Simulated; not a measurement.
The calculation used an electronic-structure code, DFT PBE, scalar-relativistic, plane waves, PAW. All cells share a 420 eV cutoff and Γ-centred k meshes spaced at most about 0.3 Å⁻¹ (about 0.25 or finer for metals, 2π included). No spin polarisation.

These are static total energies at zero pressure.

Problem. Which of these relaxed structures of BiSb₃O₂ is the lowest in energy?
A.

Space group P4/mmm (No. 123). a = 5.648 Å, b = 5.648 Å, c = 6.567 Å, α = 90.00°, β = 90.00°, γ = 90.00°
```csv
atom,site,symmetry,x,y,z
Sb,2e,mmm.,0.0000,0.5000,0.5000
Sb,1d,4/mmm,0.5000,0.5000,0.5000
Bi,1a,4/mmm,0.0000,0.0000,0.0000
O,2g,4mm,0.0000,0.0000,0.6784
```

B.

Space group P6/mmm (No. 191). a = 7.400 Å, b = 7.400 Å, c = 3.162 Å, α = 90.00°, β = 90.00°, γ = 120.00°
| atom | site | symmetry | x | y | z |
| --- | --- | --- | --- | --- | --- |
| Sb | 3g | mmm | 0.0000 | 0.5000 | 0.5000 |
| Bi | 1b | 6/mmm | 0.0000 | 0.0000 | 0.5000 |
| O | 2d | -6m2 | 0.6667 | 0.3333 | 0.5000 |

C.

Space group P4/mmm (No. 123). a = 3.129 Å, b = 3.129 Å, c = 12.479 Å, α = 90.00°, β = 90.00°, γ = 90.00°
| atom | site | symmetry | x | y | z |
| --- | --- | --- | --- | --- | --- |
| Sb | 2g | 4mm | 0.0000 | 0.0000 | 0.7163 |
| Sb | 1d | 4/mmm | 0.5000 | 0.5000 | 0.5000 |
| Bi | 1a | 4/mmm | 0.0000 | 0.0000 | 0.0000 |
| O | 2h | 4mm | 0.5000 | 0.5000 | 0.8943 |

Solution. B. The next of these, C, lies 279 meV/atom higher. Counting O atoms around Bi and Sb (those within 1.25 times the shortest such distance or 1.15 times the sum of covalent radii; a plus sign parts nearer from farther groups; the shortest distance is added where it exceeds 1.18 times the sum of covalent radii; a slash parts the counts of unlike sites): B has Bi 6+12 from 4.3 Å, Sb 2; C has Bi 8 from 2.6 Å, Sb 4 from 3.1 Å/2+8 from 4.9 Å; A has Bi 2, Sb 4 from 3.1 Å/8 from 4.2 Å. A holds Sb–Sb nets (shortest 2.82 Å) (bonds between like non-metal atoms; other contacts aren't counted). All come from invented guesses.

Weakly bound directions are ill-defined at this level, which has no dispersion term (P4/mmm at 34.9 Å³/atom), and this can change margins and order among such cells. Spin–orbit coupling, which can matter for Bi and Sb, is left out. Cells relaxed within their symmetry can be saddle points. Some types were kept out of the candidates beforehand, so the set may lack a known form.
